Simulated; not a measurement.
What does this script print? It uses the Python package of the program (0.2.0).

Script `li3in.py`:
```python
import dft as az
import numpy as np
import spglib


def fe3al(a_site, b_site, a):
    return (
        az.Lattice.fcc(a)
        .space_group(225)
        .atom(a_site, (0, 0, 0))
        .atom(b_site, (0.5, 0.5, 0.5))
        .atom(b_site, (0.25, 0.25, 0.25))
        .primitive()
    )


def reo3(first, second, a):
    return (
        az.Lattice.cubic(a)
        .space_group(221)
        .atom(first, (0, 0, 0))
        .atom(second, (0.5, 0, 0))
    )


def cu3au(first, second, a):
    return (
        az.Lattice.cubic(a)
        .space_group(221)
        .atom(first, (0, 0, 0))
        .atom(second, (0, 0.5, 0.5))
    )


def solve(name, crystal, relax=True):
    calc = crystal.calculation()
    calc = calc.functional("r2scan")
    calc = calc.basis(550)
    calc = calc.kpoints(spacing=0.14).occupations("fermi_dirac", width=0.05)
    calc = calc.stress()
    calc = calc.band_table()
    if relax:
        calc = calc.relax(force_tolerance=0.03, max_steps=40, cell=True)
    return calc.run(threads=1)

def bulk_modulus(name, outcome, step=0.01):
    # B = -V dP/dV from the pressures of two uniformly scaled cells, atoms held at their fractions
    pressure = []
    for factor in (1 - step, 1.0, 1 + step):
        cell = az.Crystal(lattice=az.Lattice.of(outcome.lattice.cell_ang * factor ** (1 / 3)))
        for site in outcome.report["lattice"]["sites"]:
            cell = cell.atom(site["symbol"], site["position_frac"])
        pressure.append(np.trace(solve(name, cell, relax=False).report["stress_gpa"]) / 3)
    slope, bend = (pressure[0] - pressure[2]) / (2 * step), abs(pressure[0] + pressure[2] - 2 * pressure[1])
    # a jump of mesh or basis between the cells shows as a kink: no modulus then
    return float(slope) if bend < 12 * step**2 * abs(slope) + 0.15 and abs(pressure[1]) < 1.5 else float("nan")

def relaxed_twice(name, crystal):
    # the second pass draws mesh and plane waves anew for the relaxed cell
    first = solve(name, crystal)
    again = az.Crystal(lattice=az.Lattice.of(first.lattice.cell_ang))
    for site in first.report["lattice"]["sites"]:
        again = again.atom(site["symbol"], site["position_frac"])
    return solve(name, again)


def space_group(outcome):
    sites = outcome.report["lattice"]["sites"]
    kinds = sorted({site["symbol"] for site in sites})
    cell = (outcome.lattice.cell_ang, [site["position_frac"] for site in sites], [kinds.index(site["symbol"]) for site in sites])
    return spglib.get_spacegroup(cell, symprec=0.01)


def volume_per_atom(outcome):
    return abs(np.linalg.det(outcome.lattice.cell_ang)) / len(outcome.lattice.sites)


def pressure_gpa(outcome):
    return float(np.trace(outcome.report["stress_gpa"]) / 3)

phases = {}
phases["Fe3Al"] = fe3al("In", "Li", 6.59)
phases["ReO3"] = reo3("In", "Li", 4.53)
phases["Cu3Au"] = cu3au("In", "Li", 4.15)

done = {}
for name, crystal in phases.items():
    try:
        done[name] = relaxed_twice(name, crystal)
    except az.NonConvergedError as error:
        print(name, "did not converge:", str(error)[:120])

energy = {name: o.report["energy_sigma0_ev"] / len(o.lattice.sites) for name, o in done.items()}
lowest = min(energy.values())
rows = [(name, len(o.lattice.sites), 1000 * (energy[name] - lowest), space_group(o), volume_per_atom(o), pressure_gpa(o), bulk_modulus(name, o)) for name, o in done.items()]
rows.sort(key=lambda row: row[2])
print("| phase | atoms | dE (meV/atom) | space group | V (A^3/atom) | P (GPa) | B (GPa) |")
print("| --- | --- | --- | --- | --- | --- | --- |")
for row in rows:
    print(f"| {row[0]} | {row[1]:d} | {row[2]:.1f} | {row[3]} | {row[4]:.3f} | {row[5]:.2f} | {row[6]:.0f} |")
```

```console
$ python li3in.py
| phase | atoms | dE (meV/atom) | space group | V (A^3/atom) | P (GPa) | B (GPa) |
| --- | --- | --- | --- | --- | --- | --- |
| Fe3Al | 4 | 0.0 | Fm-3m (225) | 18.345 | -0.04 | 25 |
| Cu3Au | 4 | 52.7 | Pm-3m (221) | 18.901 | -0.01 | 24 |
| ReO3 | 4 | 596.3 | Pm-3m (221) | 40.675 | 0.02 | 9 |
```

What to keep in mind:
- Pressure is positive in compression.
- The cells are built on prototypes, so most aren't the phase found in nature. Rows bear the name of their start, and a relaxation keeps or raises the symmetry. Differences under 10 to 15 meV an atom lie within the error of mesh and functional.
- Wall time of the script: 5.7 min on 1 thread of Arm Neoverse V2, with other jobs on the host, peak memory 1 GiB.
